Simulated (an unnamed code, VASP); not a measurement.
**AlSi2C2N (twisted h-SiC/h-AlN monolayer on bilayer, 17.90 deg) in two plane-wave programs**

Wanted: the spread between two codes on one cell, functional and k mesh. The cell is taken from a series of runs on this material, whose earlier steps may have relaxed, scaled, displaced or heated it; both programs get it as it stands.

Program: the unnamed code. Level of theory: plane waves, with VASP 6.6.1 beside it; PBEsol. Results are calculated unless marked as measured.

## (1) Starting point

The cell holds 186 atoms: 62 Si, 62 C, 31 Al and 31 N. Its edges and angles: a = 17.344 Å, b = 17.344 Å, c = 18.580 Å, α = 90.0°, β = 90.0°, γ = 120.0°. As first built, before any earlier steps moved the atoms or strained the cell (in the runner's words): h-SiC (a = 3.1 A) under h-AlN (a = 3.13 A), monolayer on bilayer, commensurate cell of 31 unit cells a layer, twist 17.90 deg, both strained to the mean lattice constant; facing atoms 3.19, 3.39 A apart;; flat layers, displaced by a Gaussian of 0.01 A. Vacuum lies along c.

## (2) VASP: single point, PBEsol

A single point takes one fixed geometry, so differences don't come from the geometry; what else differs is listed under the comparison.

Lines of VASP's logs that name or quote its potential files are left out.

Input file INCAR:

```
SYSTEM = AlSi2C2N
PREC = Accurate
ENCUT = 520
EDIFF = 1E-06
NELM = 120
ISMEAR = 0
SIGMA = 0.025
LREAL = Auto
ALGO = Normal
GGA = PS
NBANDS = 502
LORBIT = 11
LWAVE = .FALSE.
LCHARG = .FALSE.
ISIF = 2
LASPH = .TRUE.
GGA_COMPAT = .FALSE.
EFERMI = MIDGAP
```

Input file POSCAR:

```
AlSi2C2N
1.0
   17.3436000000      0.0000000000      0.0000000000
   -8.6718000000     15.0200000000      0.0000000000
    0.0000000000      0.0000000000     18.5800000000
Si C Al N
62 62 31 31
Direct
    0.0759200000      0.1184500000      0.3238400000
    0.1079700000      0.3122800000      0.3233800000
    0.1399200000      0.5054500000      0.3230400000
    0.1717100000      0.6986100000      0.3235500000
    0.2053100000      0.8933400000      0.3224000000
    0.2376300000      0.0865400000      0.3229000000
    0.2692000000      0.2794200000      0.3222300000
    0.3013800000      0.4720300000      0.3238500000
    0.3330600000      0.6666000000      0.3218400000
    0.3659100000      0.8607700000      0.3221400000
    0.3975700000      0.0544700000      0.3221700000
    0.4296800000      0.2461200000      0.3230200000
    0.4620100000      0.4403500000      0.3226600000
    0.4955000000      0.6349800000      0.3235400000
    0.5265500000      0.8273700000      0.3222000000
    0.5589500000      0.0221500000      0.3227100000
    0.5904700000      0.2140100000      0.3221500000
    0.6246700000      0.4094200000      0.3225200000
    0.6560000000      0.6022400000      0.3229900000
    0.6875800000      0.7952700000      0.3238000000
    0.7201100000      0.9896000000      0.3228500000
    0.7522300000      0.1821500000      0.3236400000
    0.7843600000      0.3759000000      0.3234100000
    0.8176500000      0.5706900000      0.3225900000
    0.8492700000      0.7631700000      0.3227000000
    0.8800000000      0.9561300000      0.3225400000
    0.9135800000      0.1508000000      0.3227100000
    0.9467900000      0.3446500000      0.3231100000
    0.9784800000      0.5370500000      0.3223300000
    0.0104000000      0.7315200000      0.3225400000
[... 150 atom lines left out ...]
    0.3445300000      0.9460600000      0.6769200000
    0.1825600000      0.7523200000      0.6774400000
    0.0200900000      0.5591900000      0.6773300000
    0.1516100000      0.9136400000      0.6769500000
    0.9887400000      0.7195300000      0.6767100000
    0.9567100000      0.8822600000      0.6767300000
```

Input file KPOINTS:

```
Automatic mesh
0
Gamma
1 1 1
0 0 0
```

The projector-augmented-wave data sets are Si, C, Al and N (PBE family, release 64).

The run is started by

```sh
export OMP_NUM_THREADS=3
mpirun -np 1 vasp_gam
```

Numbers of over 12 decimals in the logs are rounded to 6 here.

Log:

```text
[banner, memory and clock lines left out]
running    1 mpi-ranks, on    1 nodes
[...]
Offloading initialized ...    1 GPUs detected
[...]
|                                                                             |
|               ----> ADVICE to this user running VASP <----                  |
|                                                                             |
|     You enforced a specific xc type in the INCAR file but a different       |
|     [... a line on the potential file left out ...]
|     I HOPE YOU KNOW WHAT YOU ARE DOING!                                     |
|                                                                             |

 LDA part: xc-table for (Slater+PW92), standard interpolation
 POSCAR, INCAR and KPOINTS ok, starting setup
[...]
entering main loop
       N       E                     dE             d eps       ncg     rms          rms(c)
DAV:   1     0.634020239995E+04    0.63402E+04   -0.32783E+05  1020   0.128E+03
DAV:   2    -0.475881480696E+03   -0.68161E+04   -0.64819E+04  1496   0.274E+02
DAV:   3    -0.155979147597E+04   -0.10839E+04   -0.10719E+04  1264   0.112E+02
DAV:   4    -0.162012167613E+04   -0.60330E+02   -0.60079E+02  1312   0.303E+01
[...]
DAV:  25    -0.136302544585E+04   -0.30651E-05   -0.22556E-07   800   0.457E-04    0.522E-04
DAV:  26    -0.136302544763E+04   -0.17728E-05   -0.18538E-07   784   0.415E-04    0.358E-04
DAV:  27    -0.136302544747E+04    0.15451E-06   -0.81766E-08   784   0.239E-04
   1 F= -.13630254E+04 E0= -.13630254E+04  d E =0.000000E+00
```

Hardware: 1 × NVIDIA H100 80GB HBM3 (shared with other runs) with 1 MPI rank × 3 threads of AMD EPYC 7R13 (Zen 3), shared host.

Parts of OUTCAR (step 2):

```text
  FREE ENERGIE OF THE ION-ELECTRON SYSTEM (eV)
  ---------------------------------------------------
  free  energy   TOTEN  =     -1363.0254474724 eV

  energy  without entropy=    -1363.0254474724  energy(sigma->0) =    -1363.02544747
```

(Continued in part 2 of 2.)

[Lines on the potential files, build, host, timing and source positions are cut from VASP's logs without a mark.]

[Logs are printed without paths, hosts, clocks, repeated set-up lines and the standing remarks that a program may print on its own settings, such as how far it seeks lower states.]

[Hosts, paths, dates, database ids (printed as entryN), source tags and the programs' standing remarks are cut or masked in the printed files.]

[VASP runs that did not converge can be left out without a line of their own.]
